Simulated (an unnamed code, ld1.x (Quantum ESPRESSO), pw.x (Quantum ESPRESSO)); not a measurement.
## From atom to crystal: TM potential for niobium

- Element: niobium
- Generator: ld1.x (Quantum ESPRESSO) 7.5
- Type: norm-conserving Troullier–Martins (Kleinman–Bylander form)
- Functional: PBE
- Relativity: scalar-relativistic
- Frozen core: [Kr]
- Valence charge: 5
- Reference configuration: 4d4 5s1 5p0
- Partial waves: 5s (bound): rc 3.10 bohr; 5p (bound, empty): rc 4.20 bohr; 4d (bound): rc 2.10 bohr
- Local potential: all-electron potential smoothed inside 3.80 bohr (lloc = -1)
- Core correction: none

Crystal test: bcc Nb in pw.x 7.5, no spin, 14³ k-points, Fermi–Dirac smearing 0.01 Ry, cutoffs 50/200 Ry. The reference is all-electron LAPW (unnamed code) with the same functional, mesh and smearing; V0 and B0 come from Birch–Murnaghan fits to the pressures at five volumes. Errors are pseudo minus all-electron; Δ is the rms difference of the E(V) curves that follow from these fits, minima aligned, over ±6 % about the mean V0. Mesh and smearing are coarse, so the numbers serve the comparison and aren't converged zero-temperature values; the lattice is a test structure that the element need not adopt.

All-electron: a0 = 3.314 Å (V0 = 18.20 Å³/atom), B0 = 167.9 GPa.

**Question.** How far does the potential miss the all-electron equation of state?

**Answer.** mean pressure error (GPa): +11.48. The pressure does not cross zero within the volumes sampled, so no fit is given. The largest radius (4.20 bohr) exceeds half the bond length (2.71 bohr), so the spheres overlap, which is one possible source of error among others. This is a poor potential for the solid.

```csv
V (Å³/atom),P all-electron (GPa),P pseudo (GPa)
17.270,9.63,22.88
17.725,4.62,16.90
18.179,0.16,11.55
18.633,-3.83,6.77
19.088,-7.38,2.50
```

**Question.** At the middle volume, how do free energy and pressure move when the wave cutoff is lowered (ecutrho kept at four times it)?

**Answer.**

```
cutoff (Ry)  shift of F (meV/atom)  shift of P (GPa)
         22                +1451.9            -41.08
         30                 +138.9             -7.51
         40                   +2.1             -0.26
```

The run at the middle volume (104 k-points, 7 iterations) took about 5.6 s on one core of a shared host (Neoverse-V1, 32 threads, 247 GiB, load 15).
